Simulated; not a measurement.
**KLuS2 (NaFeO2 type): other levels of theory at one geometry**

An exercise on one series of results from a longer session: the logs are not shown, and one member is left open.

Computed with an electronic-structure code (DFT at several levels, plane waves, PAW, unless a step's input says otherwise).

4 further runs of the same task are left out: 4 that didn't finish.

### The system as given

The structure is trigonal, space group R-3m (No. 166). The conventional cell has a = 3.974 Å, b = 3.974 Å, c = 22.049 Å, α = 90.00°, β = 90.00°, γ = 120.00°. K (site symmetry -3m) has 6 S at 3.19 Å as nearest neighbours. Lu (site symmetry -3m) has 6 S at 2.72 Å as nearest neighbours. Around S (site symmetry 3m) lie 3 Lu at 2.72 Å and 3 K at 3.19 Å.

Structure file:

```cif
data_structure
_symmetry_space_group_name_H-M 'R-3m:H'
_symmetry_Int_Tables_number 166
_cell_length_a 3.9738
_cell_length_b 3.9738
_cell_length_c 22.0495
_cell_angle_alpha 90.000
_cell_angle_beta 90.000
_cell_angle_gamma 120.000
_cell_volume 301.54
loop_
_atom_site_label
_atom_site_type_symbol
_atom_site_symmetry_multiplicity
_atom_site_Wyckoff_symbol
_atom_site_fract_x
_atom_site_fract_y
_atom_site_fract_z
_atom_site_occupancy
K1 K 3 b 0.66667 0.33333 0.83333 1
Lu1 Lu 3 a 0.00000 0.00000 0.00000 1
S1 S 6 c 0.33333 0.66667 0.93378 1
```

This cell comes from an earlier session at PBE: 25.128 Å³/atom at -0.02 GPa, on a 10×10×10 mesh, gap on the mesh 2.35 eV.

Levels to run: PBE+SOC; r²SCAN; PBEsol; LDA. Hardware: 2 threads of Arm Neoverse V1, shared host.

The first run:

The input, input.yaml:

```yaml
crystal:
  lattice:
    - [1.9868996289, 1.1471370356, 7.3498256972]
    - [-1.9868996289, 1.1471370356, 7.3498256972]
    - [0.0, -2.2942740712, 7.3498256972]
  atoms:
    - { symbol: K, position: [0.5, 0.5, 0.5] }
    - { symbol: Lu, position: [0.0, 0.0, 0.0] }
    - { symbol: S, position: [0.2671107166, 0.2671107166, 0.2671107166] }
    - { symbol: S, position: [0.7328892834, 0.7328892834, 0.7328892834] }
basis:
  ecutwfc: 420
  ecutrho_ratio: 4
kpoints:
  mp_grid: { grid: [10, 10, 10] }
hamiltonian:
  xc: pbe
scf:
  occupations: { method: gaussian, width: 0.05 }
output:
  forces: true
  stress: true
  eigenvalues: true
  populations: true
  hubbard: { sites: [{ species: Lu, l: f }] }
  dos: { projected: true, de: 0.02 }
  write_density: true
  write_potential: true
  elf: true
  volumetric_format: npy
magnetization:
  noncollinear: true
  spin_orbit: true
```

On the command line:

```sh
$ dft run input.yaml --threads 2 --pin off --max-ram 2662MiB --backend cpu --events-out ev --progress --plain --runs-dir out
```

Among the steps run: PBE+SOC; r²SCAN; PBEsol; LDA.

One of the session's tables, all rows but one given; the rest of the session is left out.

```
  level  gap on the mesh (eV)  pressure (GPa)
    PBE                  2.35             0.0
    LDA                     ?               ?
 PBEsol                  2.23            -2.5
PBE+SOC                  2.30            -0.1
 r²SCAN                  2.74            -1.0
```

**Question.** Estimate the row for LDA.

As computed: gap on the mesh (eV): 2.13; pressure (GPa): -4.6. In the column «gap on the mesh (eV)» it is the lowest.

The pressure runs from -4.6 GPa (LDA) to 0.0 GPa (PBE); a negative pressure means that level wants a smaller cell, a positive one a larger cell. The gap is widest with r²SCAN (2.74 eV) and narrowest with LDA (2.13 eV). Total energies of different levels have different zeros and can't be compared.
